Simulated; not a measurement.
# Sn5GeTe6 (Pm) at 2 levels of theory

One geometry, relaxed with PBE; plane waves with PAW potentials, scalar-relativistic. No spin polarisation. Gaps are the least over mesh and band path; pressure is positive in compression.

```xyz
12
Lattice="4.5784 0.0000 -0.0050 0.0000 4.4719 0.0000 -0.3677 0.0000 19.1218" Properties=species:S:1:pos:R:3 pbc="T T T"
Sn    4.3614    2.2359    6.4105
Sn    2.1035    0.0000    3.1706
Sn    1.9415    0.0000   15.9954
Sn    4.2856    2.2359   12.8678
Sn    2.0441    0.0000    9.5901
Ge    4.3202    2.2359    0.0967
Te   -0.0186    2.2359    2.9982
Te    2.1149    0.0000   19.0897
Te   -0.1807    2.2359   15.9742
Te    2.1543    0.0000   12.7079
Te   -0.0945    2.2359    9.4988
Te    2.2327    0.0000    6.3012
```

```
level  cutoff (eV)  k mesh  gap (eV)  pressure (GPa)
  PBE          420   8×8×2      0.19             0.0
```

Q: What comes out on the same cell with PBEsol?

A:
```
 level  cutoff (eV)  k mesh  gap (eV)  pressure (GPa)
PBEsol          420   8×8×2      0.16            -2.4
```

Spin-orbit coupling matters for the bands of heavy elements and is left out.

It was reached by relaxing an invented guess, and it needn't be the stable form of this composition.

Wall time of the runs with 12 atoms in the input, where recorded: PBE cell relaxation, 98 s; PBEsol single point, 2.6 min; PBE single point, 2.7 min. They ran on 4 threads of Intel Xeon 6975P-C (Granite Rapids). The times give a sense of scale, and aren't a controlled comparison. The hosts were shared, and the program was a development build.
